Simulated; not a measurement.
Input

```yaml
crystal:
  lattice:
    - [-1.5656983271, 1.6337788571, 1.1985181546]
    - [1.6337788571, -1.5656983271, 1.1985181546]
    - [2.7262274781, 2.7262274781, -1.0738285393]
  atoms:
    - { symbol: Ni, position: [0.0077243026, 0.9922756974, 0.0], spin: 0.762 }
    - { symbol: Ni, position: [0.7422756974, 0.2577243026, 0.5], spin: 0.762 }
hamiltonian:
  xc: r2scan
  pseudopotentials:
    kind: paw
    paw:
      Ni: "pseudopotentials/Ni.paw"
basis:
  ecutwfc: 500
  fft_grid_basis: typed
kpoints:
  mp_grid: { grid: [17, 17, 9], shift: [0, 0, 0] }
magnetization:
  spin_polarized: true
scf:
  occupations: { method: fermi_dirac, width: 0.05 }
  lower_state_search: "off"
output:
  stress: true
```

and its output:

```
Engine: dft, x86_64-unknown-linux-gnu
Pseudopotentials: kind: paw
Pseudopotential: Ni, paw, valence charge 18, recommended cutoff 500 eV (meta_gga) 
Functional definition: r2SCAN
  parameter k0 = 0.174
  parameter k1 = 0.065
  parameter a1 = 4.9479
  exchange = r2scan_x(k0 = k0, k1 = k1, a1 = a1)
  correlation = r2scan_c
Crystal: 2 atoms, lattice volume = 21.142 Å³
Basis set: ecut = 500 eV, 545 PW (Γ), exchange–correlation on 80×80×120 points (64 copies of the dense FFT grid, shifted against one another)
Bands: 23, of which v1, the nominal top of the filled ones, is band 18 counted from 1 (17 counted from 0)
Symmetry: 4 space group operations
Space group: C2/c (ITA 15), of the structure as read, at distance tolerance 2.8e-5 Å
Magnetic group: BNS 15.85 (UNI 92), of the structure as read, at distance tolerance 2.8e-5 Å
k-points: 693 of 2601
Non-local potential: Ni, projectors of the file, l = 0: 3, l = 1: 2, l = 2: 3, l = 3: 1
PAW form: soft (Blöchl's): semilocal exchange-correlation on the pseudo side does not see the compensation charge
PAW frozen core: Ni, regenerated for the run's functional (the file was generated under x = pbe(κ = 0.804, μ = 0.2195149727645171), c = pbe(β = 0.06672455060314922))
PAW one-centre angular grid: Ni, 590 points (default); XC on 160 Gauss nodes
Initial density: superposition of atomic densities (chi_scale 0.1, normalization cell)
Starting moments: Σ|m| = 1.524 μB on 2 of 2 sites
Initial wavefunctions: pseudopotential atomic-orbital guess
Functional: x = r2scan, c = r2scan; τ floored in thin density (d = 2e-4 eV/Å³)
iter 1 solved again at ethr=7.64e-4 eV; its pass at ethr=3.10e-3 eV (dr2=2.75e-1 eV) is discarded
SCF iter   1: F=-11690.168560 eV  HF=-11690.041361 eV  |F-HF|=1.27e-1  |Δ(HF+E_count)|=         —  Δρ=3.35e-2 (↑3.35e-2 ↓2.31e-2)  dr2=2.74e-1  dr2_τ=1.53e-2  dr2_m=2.70e-2  M=1.310 μB ∫|m|=1.381 μB  β_m=0.30  ethr=7.64e-4  ⟨swp⟩=1.0  Hψ=177223  notcnv=0
SCF iter   2: F=-11690.259442 eV  HF=-11690.229119 eV  |F-HF|=3.03e-2  |Δ(HF+E_count)|=   1.88e-1  Δρ=2.26e-2 (↑2.26e-2 ↓1.38e-2)  dr2=1.05e-1  dr2_τ=1.10e-3  dr2_m=1.94e-2  M=1.310 μB ∫|m|=1.413 μB  β_m=0.30  ethr=7.62e-4  ⟨swp⟩=3.9  Hψ=64725  notcnv=0  κ⁻¹=1.0e0(r=1)
SCF iter   3: F=-11690.287021 eV  HF=-11690.271395 eV  |F-HF|=1.56e-2  |Δ(HF+E_count)|=   4.23e-2  Δρ=1.02e-2 (↑9.11e-3 ↓1.02e-2)  dr2=3.17e-3  dr2_τ=3.69e-4  dr2_m=1.62e-2  M=1.321 μB ∫|m|=1.453 μB  β_m=1.00  ethr=2.91e-4  ⟨swp⟩=3.0  Hψ=63018  notcnv=0  κ⁻¹=2.1e-3(r=2)
SCF iter   4: F=-11690.288438 eV  HF=-11690.276233 eV  |F-HF|=1.22e-2  |Δ(HF+E_count)|=   4.84e-3  Δρ=8.09e-3 (↑8.09e-3 ↓2.02e-3)  dr2=1.03e-2  dr2_τ=2.57e-5  dr2_m=2.65e-3  M=1.304 μB ∫|m|=1.514 μB  β_m=1.00  ethr=8.81e-6  ⟨swp⟩=2.8  Hψ=80083  notcnv=0  κ⁻¹=7.1e-4(r=3)
SCF iter   5: F=-11690.298791 eV  HF=-11690.277370 eV  |F-HF|=2.14e-2  |Δ(HF+E_count)|=   1.14e-3  Δρ=2.81e-3 (↑2.81e-3 ↓2.47e-3)  dr2=1.72e-4  dr2_τ=2.47e-5  dr2_m=1.23e-3  M=1.313 μB ∫|m|=1.551 μB  β_m=1.00  ethr=8.81e-6  ⟨swp⟩=2.4  Hψ=65521  notcnv=0  κ⁻¹=4.8e-4(r=4)
SCF iter   6: F=-11690.300821 eV  HF=-11690.284826 eV  |F-HF|=1.60e-2  |Δ(HF+E_count)|=   7.46e-3  Δρ=2.01e-3 (↑1.24e-3 ↓2.01e-3)  dr2=7.77e-5  dr2_τ=1.52e-6  dr2_m=4.82e-4  M=1.323 μB ∫|m|=1.573 μB  β_m=1.00  ethr=4.78e-7  ⟨swp⟩=2.0  Hψ=67141  notcnv=0  κ⁻¹=8.7e-6(r=5)
SCF iter   7: F=-11690.301566 eV  HF=-11690.291025 eV  |F-HF|=1.05e-2  |Δ(HF+E_count)|=   6.20e-3  Δρ=2.52e-3 (↑3.15e-4 ↓2.52e-3)  dr2=6.89e-4  dr2_τ=1.06e-6  dr2_m=3.37e-4  M=1.334 μB ∫|m|=1.590 μB  β_m=1.00  ethr=2.16e-7  ⟨swp⟩=2.0  Hψ=57977  notcnv=0  κ⁻¹=1.1e-6(r=6)
SCF iter   8: F=-11690.301941 eV  HF=-11690.294729 eV  |F-HF|=7.21e-3  |Δ(HF+E_count)|=   3.70e-3  Δρ=2.33e-3 (↑5.46e-4 ↓2.33e-3)  dr2=9.20e-4  dr2_τ=2.78e-6  dr2_m=1.70e-4  M=1.341 μB ∫|m|=1.603 μB  β_m=1.00  ethr=2.16e-7  ⟨swp⟩=2.0  Hψ=57037  notcnv=0  κ⁻¹=6.8e-7(r=7)
Error: SIGTERM received: cancelled by the caller after 8 completed SCF iterations
```

The run was cut off at its time limit.

Time and hardware: the r2SCAN equation of state behind this (2 atoms in its input) was stopped at its time limit after 1.8 min of wall time on one thread of Intel Xeon Platinum 8259CL (Skylake/Cascade Lake). Launch command: `dft run input.yaml --threads 1 --pin off --max-ram 3584MiB --backend cpu --events-out ev --progress --plain --runs-dir out`. The host was shared, and the program was a development build.
